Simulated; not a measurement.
**ZnSiP2, a known structure type with other elements, at an estimated volume**

```yaml
crystal:
  lattice:
    - [0.00000, 5.34177, 0.00000]
    - [5.34177, 0.00000, 0.00000]
    - [2.67088, 2.67088, -5.26350]
  atoms:
    - { symbol: Si, position: [0.50000, 0.50000, 0.00000] }
    - { symbol: Si, position: [0.25000, 0.75000, 0.50000] }
    - { symbol: Zn, position: [0.00000, 0.00000, 0.00000] }
    - { symbol: Zn, position: [0.75000, 0.25000, 0.50000] }
    - { symbol: P, position: [0.37500, 0.38900, 0.75000] }
    - { symbol: P, position: [0.61100, 0.12500, 0.25000] }
    - { symbol: P, position: [0.87500, 0.86100, 0.75000] }
    - { symbol: P, position: [0.13900, 0.62500, 0.25000] }
```

Single point with r2SCAN, no spin polarisation. Cutoff 500 eV, PAW datasets, 6×6×6 Γ-centred k mesh, gaussian filling (width 0.0289 eV).

**Question.** Where is the largest force?

**Answer.** The largest is on P5 (and as large on other atoms): 0.16 eV/Å, components (0.16, 0.00, 0.00). It makes 56° with the line to a nearest neighbour, Si1 at 2.26 Å.

**Question.** How is the charge shared?

**Answer.** Bader charges in e: Zn +0.66, Si +2.12, P -1.39. In the mean Si gives up most and P takes most.

**Question.** What is the formation energy?

**Answer.** -0.40 eV an atom against the elements' usual phases (free molecules for gases, crystals otherwise, with no correction for O₂ or N₂), so it is bound against them; other compounds may still compete. Relaxing would lower it.

**Question.** What does the stress say?

**Answer.** The pressure is 0.6 GPa (compression positive), so with the atoms held at these fractions the cell would first expand.

**Question.** Metal or insulator? Give the gap.

**Answer.** The gap is 1.59 eV, indirect (the least direct gap found is 1.60 eV).

Origin: a known structure type with other elements, at an estimated volume, so it need not be a known compound.

Timing: the run behind this (8 atoms in its input) took 2.5 min of wall time on one thread (processor not recorded). Command: `dft run input.yaml --threads 1 --pin off --max-ram 2560MiB --backend cpu --events-out ev --progress --plain --runs-dir out`. The program was a development build.
